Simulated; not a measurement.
**Structure optimisation: bismuth, A15**

Theory: DFT, PBEsol, plane waves (420 eV) with PAW, scalar-relativistic. The PAW files were generated under PBE, with cores re-solved for the functional.

k-point mesh 4×4×4, Fermi-Dirac smearing 0.1 eV, no spin polarisation. Cell and atoms relax.

Starting structure:

```yaml
crystal:
  lattice:
    - [6.33961, 0.00000, 0.00000]
    - [0.00000, 6.33961, 0.00000]
    - [0.00000, 0.00000, 6.33961]
  atoms:
    - { symbol: Bi, position: [0.00000, 0.00000, 0.00000] }
    - { symbol: Bi, position: [0.50000, 0.50000, 0.50000] }
    - { symbol: Bi, position: [0.25000, 0.00000, 0.50000] }
    - { symbol: Bi, position: [0.75000, 0.00000, 0.50000] }
    - { symbol: Bi, position: [0.50000, 0.25000, 0.00000] }
    - { symbol: Bi, position: [0.50000, 0.75000, 0.00000] }
    - { symbol: Bi, position: [0.00000, 0.50000, 0.25000] }
    - { symbol: Bi, position: [0.00000, 0.50000, 0.75000] }
```

Question: What cell does the relaxation end in?

Answer: Pm-3n with a = 6.274 Å; 30.86 Å³ per atom against 31.85 at the start (-3.1 %).

Question: How much energy does the relaxation gain?

Answer: 5.2 meV per atom.

Path of the relaxation (the plane waves are chosen anew near the end, which can shift the energy a little):

| step | E − E(final) (meV/atom) | V (Å³/atom) | P (GPa) | max force (eV/Å) |
| --- | --- | --- | --- | --- |
| 0 | 5.22 | 31.849 | -1.65 | 0.000 |
| 1 | 1.15 | 30.372 | 0.94 | 0.000 |
| 2 | -0.17 | 30.892 | -0.05 | 0.000 |
| 3 | -0.18 | 30.864 | 0.00 | 0.000 |
| 4 | 0.00 | 30.864 | 0.00 | 0.000 |

Time and hardware: the PBEsol relaxation behind this (8 atoms in its input) needed 15 s of wall time on 4 threads of Arm Neoverse V1, with a peak memory of 0.81 GiB. The command was `dft run input.yaml --threads 4 --pin off --max-ram 8192MiB --backend cpu --events-out ev --progress --plain --runs-dir out`. The host was shared with other jobs. The program was a development build.
